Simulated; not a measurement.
# PbS: a single-point run

Aim: a sound single-point run of PbS. The structure is shown as the input types it. The cell is built on a prototype (CsCl type) and needn't be the phase found in nature.

Method: density functional or hybrid calculation with the settings of its input, plane waves (as first typed).

6 further runs of the same task are left out: 1 for a known fault of the program, 5 that didn't finish.

**1. Starting point**

The structure is cubic, space group Pm-3m (No. 221). The conventional cell has a = 3.635 Å, b = 3.635 Å, c = 3.635 Å, α = 90.00°, β = 90.00°, γ = 90.00°. Pb (site symmetry m-3m) is surrounded by 8 S at 3.15 Å. S (site symmetry m-3m) has 8 Pb at 3.15 Å as nearest neighbours.

As a file:

```
Pb S
1.0
     3.63513    0.00000    0.00000
     0.00000    3.63513    0.00000
     0.00000    0.00000    3.63513
Pb S
1 1
Direct
  0.00000 0.00000 0.00000
  0.50000 0.50000 0.50000
```

**2. The run**

File input.yaml:

```yaml
crystal:
  lattice:
    - [3.6351320337, 0.0, 0.0]
    - [0.0, 3.6351320337, 0.0]
    - [0.0, 0.0, 3.6351320337]
  atoms:
    - { symbol: Pb, position: [0.0, 0.0, 0.0] }
    - { symbol: S, position: [0.5, 0.5, 0.5] }
kpoints:
  mp_grid: { grid: [2, 4, 6] }
hamiltonian:
  xc: r2scan
scf:
  occupations: { method: fermi_dirac, width: 0.02 }
  n_extra_bands: 4
output:
  forces: true
  stress: true
  eigenvalues: true
```

Launch:

```bash
> dft run input.yaml --threads 4 --pin off --max-ram 3686MiB --backend cpu --events-out ev --progress --plain --runs-dir out
```

**Question.** How will this run end, and is anything wrong with its input?

This run ends as converged, with warnings (symmetry narrowed by mesh). Its log warns: «crystal.symmetry: narrowed to the stabiliser of the k-point mesh — unitary ops 48 → 8; excluded 40 operations that carry a point of the 2×4×6 mesh (shift [0, 0 ...»

Look at the input: kpoints.mp_grid.grid is [2, 4, 6]. The mesh has lower symmetry than the crystal, so equivalent directions are sampled differently.

Run again and compare: set kpoints.mp_grid.grid to [6, 6, 6].

Of two timed runs behind this (inputs of 2 atoms), the shorter took 2.6 s of wall time and the longer 3.8 s, on 4 threads (processor not recorded). For example: r2SCAN single point, 2.6 s. The program was a development build.
